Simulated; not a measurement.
InGaP2, ordered on the zincblende lattice (P-4m2) with 4 atoms a cell, relaxed with r2SCAN. It is tetragonal, P-4m2 (No. 115); conventional cell a = 4.004 Å, c = 5.713 Å, 22.90 Å³ an atom. Ga is surrounded by 4 P at 2.39 Å; P is surrounded by 2 Ga at 2.39 Å and 2 In at 2.53 Å; In is surrounded by 4 P at 2.53 Å.

```cif
data_structure
_symmetry_space_group_name_H-M 'P-4m2'
_symmetry_Int_Tables_number 115
_cell_length_a 4.0043
_cell_length_b 4.0043
_cell_length_c 5.7126
_cell_angle_alpha 90.000
_cell_angle_beta 90.000
_cell_angle_gamma 90.000
_cell_volume 91.60
loop_
_atom_site_label
_atom_site_type_symbol
_atom_site_symmetry_multiplicity
_atom_site_Wyckoff_symbol
_atom_site_fract_x
_atom_site_fract_y
_atom_site_fract_z
_atom_site_occupancy
Ga1 Ga 1 a 0.00000 0.00000 0.00000 1
P1 P 2 g 0.00000 0.50000 0.22865 1
In1 In 1 c 0.50000 0.50000 0.50000 1
```

4 runs of the program on this cell differ in the functional (and in the settings that go with it). Levels are in eV from each run's valence top; v1 is the last filled band, c1 the first empty one.

Run A, mean stress +2.0 GPa (compression positive):
```
point     v2     v1    c1    c2
    Γ   0.00   0.00  0.92  1.76
    X  -1.48  -0.82  2.45  3.60
    M  -2.51  -2.32  1.67  1.67
```

Run B, mean stress +0.2 GPa (compression positive):
```
point     v2     v1    c1    c2
    Γ   0.00   0.00  1.78  2.39
    X  -1.60  -0.89  3.30  4.49
    M  -2.73  -2.53  2.28  2.28
```

Run C, mean stress 0.0 GPa (compression positive):
```
point     v2     v1    c1    c2
    Γ   0.00   0.00  1.36  2.00
    X  -1.55  -0.85  2.76  3.99
    M  -2.62  -2.41  1.91  1.91
```

Run D, mean stress 0.0 GPa (compression positive):
```
point     v2     v1    c1    c2
    Γ   0.00   0.00  2.42  3.06
    X  -1.62  -0.92  3.99  5.19
    M  -2.77  -2.56  2.95  2.95
```

Q: Match the runs to PBE, r2SCAN, HSE06, PBE0.

A: A is PBE, B is HSE06, C is r2SCAN, D is PBE0. In order of the gap: PBE 0.92, r2SCAN 1.36, HSE06 1.78, PBE0 2.42 eV.

These are computed values for a spin-unpolarised cell that may be hypothetical; none is a measurement.

Spin-orbit coupling is left out, which matters wherever the heavy atoms make up the band edges.

The stress of a hybrid is loosely converged in these runs.

The meshes of the hybrids are coarse, so their gaps aren't converged to the digits shown.

Wall-clock times with 4 atoms in the input: PBE band structure, 8 s; r2SCAN single point, 11 s; PBE relaxation, 20 s; r2SCAN relaxation, 40 s; PBE0 single point, 85 s; HSE06 single point, 86 s. They ran on 2 threads of Arm Neoverse V1. Launch command: `dft run input.yaml --threads 2 --pin off --max-ram 2211MiB --backend cpu --events-out ev --progress --plain --runs-dir out`. Each time covers all that its run computed. The hosts were shared, and the program was a development build.
